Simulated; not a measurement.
**Notes on MoP**

```
Mo P
1.0
     0.00000    2.64894    2.64894
     2.64894    0.00000    2.64894
     2.64894    2.64894    0.00000
Mo P
1 1
Direct
  0.00000 0.00000 0.00000
  0.50000 0.50000 0.50000
```

The numbers come from plane-wave PAW DFT: PBE, with U_eff = 3.44 eV on Mo d (all-electron-ortho-atomic projectors), collinear spin, 420 eV, 6×6×6 Γ-centred k points, fermi-dirac occupations (width 0.0135 eV). Nothing was relaxed.

Magnetic state (reached from a saved solution, and it need not be the lowest): Mo1 up.

**At the Fermi level.** It is a metal, with about 0.31 states/eV a cell as the mean within 0.25 eV of the Fermi level, mostly Mo d (45 %) and P p (43 %).
**Charges.** Bader charges in e: Mo +1.02, P -1.02. In the mean Mo gives up most and P takes most.
**Stress.** The pressure is -2.7 GPa (compression positive), so with the atoms held at these fractions the cell would first shrink.
**Moments.** Mo1 +2.95 μB of spin moment in Bader basins; net size 2.92 μB a cell.
**Contacts.** Mo–P at 2.65 Å: least valence density 0.36 e/Å³ and ELF 0.30 there. These are pseudo-fields; inside the PAW spheres they differ from the all-electron ones.

Origin: a known structure type with other elements, at an estimated volume, so it need not be a known compound. Caveats: the k mesh is coarse if the cell is a metal.

Time and hardware: the run behind this (2 atoms in its input) took 13 s of wall time on one thread (processor not recorded). The program was a development build.
